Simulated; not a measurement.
# Sr4LiB3N6 (Im-3m): single point in Python

Aim: a single point, for Sr4LiB3N6 (Im-3m), run from a script.

All numbers are computed with an electronic-structure code through its Python package. Level of theory: DFT r2SCAN+D3(BJ) with three-body term, plane waves, PAW.

**1. The system**

The structure is cubic, space group Im-3m (No. 229). The conventional cell has a = 7.456 Å, b = 7.456 Å, c = 7.456 Å, α = 90.00°, β = 90.00°, γ = 90.00°. Li (site symmetry m-3m) is surrounded by 6 N at 2.37 Å. Sr (site symmetry -3m) is surrounded by 6 N at 2.68 Å. Around B (site symmetry 4/mmm) lie 2 N at 1.36 Å. N (site symmetry 4mm) has 1 B at 1.36 Å as nearest neighbours.

No structure file is read: the coordinates are typed or built in the script.

**2. The script**

scf_sr4lib3n6.py reads:

```python
"""Self-consistent field of Sr4LiB3N6 at the given structure."""

from pathlib import Path

import dft as az
from ase import Atoms
from ase.io import write
import numpy as np
import pandas as pd


def main() -> None:
    vectors = np.array([
        [-3.728, 3.728, 3.728],
        [3.728, -3.728, 3.728],
        [3.728, 3.728, -3.728],
    ])
    xtal = (
        az.Lattice.of(vectors)
        .atom("Li", [0.0, 0.0, 0.0])
        .atom("Sr", [0.5, 0.5, 0.5])
        .atom("Sr", [0.5, 0.0, 0.0])
        .atom("Sr", [0.0, 0.0, 0.5])
        .atom("Sr", [0.0, 0.5, 0.0])
        .atom("B", [0.0, 0.5, 0.5])
        .atom("B", [0.5, 0.0, 0.5])
        .atom("B", [0.5, 0.5, 0.0])
        .atom("N", [0.0, 0.3179, 0.3179])
        .atom("N", [0.3179, 0.0, 0.3179])
        .atom("N", [0.0, 0.6821, 0.6821])
        .atom("N", [0.6821, 0.0, 0.6821])
        .atom("N", [0.3179, 0.3179, 0.0])
        .atom("N", [0.6821, 0.6821, 0.0])
    )

    # the calculation
    calculation = xtal.calculation()
    calculation = calculation.functional(az.Functional.R2SCAN, dispersion="d3bjatm")
    calculation = calculation.accuracy("high")
    calculation = calculation.kpoints(3, center="monkhorst-pack")
    calculation = calculation.occupations("fixed").scf(max_iterations=200, lower_state_search="standard")
    calculation = calculation.compute(forces=True, band_table=True)
    result = calculation.run(threads=1)
    report = result.report

    energy = report["free_energy_ev"]
    print("Sr4LiB3N6: {:.6f} eV = {:.6f} Ry = {:.6f} Ha".format(energy, energy / 13.605693, energy / 27.211386))
    print("Fermi level {:.4f} eV, {} k-points, {} symmetry operations".format(report["fermi_energy_ev"], report["n_kpoints"], report["n_symmetry_ops"]))

    # forces in eV per angstrom
    table = pd.DataFrame(report["forces_ev_ang"], columns=["fx", "fy", "fz"])
    table.insert(0, "atom", [site["symbol"] for site in report["lattice"]["sites"]])
    print(table.round(4).to_string())

    print("band  energy (eV)  occupation, at k =", report["kpoints_frac"][0])
    for band, (e, occ) in enumerate(zip(report["eigenvalues_ev"][0], report["occupations"][0]), start=1):
        print(f"{band:4d} {e:12.4f} {occ:9.4f}")

    lines = ["| quantity | value |", "|---|---|"]
    lines.append(f"| free energy per atom | {report['free_energy_ev'] / len(result.lattice.sites):.4f} eV |")
    lines.append(f"| Fermi level | {report['fermi_energy_ev']:.3f} eV |")
    lines.append(f"| volume per atom | {report['setup']['cell_volume_ang3'] / len(result.lattice.sites):.3f} A^3 |")
    lines.append(f"| valence electrons | {report['n_electrons']:g} |")
    Path("summary.md").write_text("\n".join(lines) + "\n")

    image = Atoms([s.symbol for s in result.lattice.sites], positions=[s.position_ang for s in result.lattice.sites], cell=result.lattice.cell_ang, pbc=True)
    write("final.extxyz", image)


if __name__ == "__main__":
    main()
```

**3. Running it**

On the command line:

```
> python scf_sr4lib3n6.py
```

After this run come: The same input on the command line.

**Question.** What results will this script give? Wanted: free energy; gap on the mesh; largest force.

The runs gave:

| quantity | value |
| --- | --- |
| free energy | -17223.2374 eV (-1230.2312 eV/atom) |
| gap on the mesh | 2.80 eV |
| largest force | 0.843 eV/Å |

What this shows: On the mesh the gap is 2.80 eV; the true edges may lie between its points. Expect the measured gap to be wider: this rung tends to fall short. Forces reach 0.84 eV/Å, so the atoms aren't at rest. Reading the output:
- These settings explore the input space; cutoff and mesh may be short of convergence.
- With fixed filling the reported Fermi level is the top filled level among the k-points of the SCF.
- An absolute Fermi energy rests on an arbitrary zero of the periodic potential and has no direct meaning.
- The starting cell is as deposited in a crystallographic database.
- Gaps and levels are Kohn-Sham values on a finite set of k-points.

Cost: 3 timed runs behind this (inputs of 14 atoms) needed 12 to 13 s of wall time each, on one thread of Arm Neoverse V2. The hosts were shared, so the times are rough. The program was a development build.
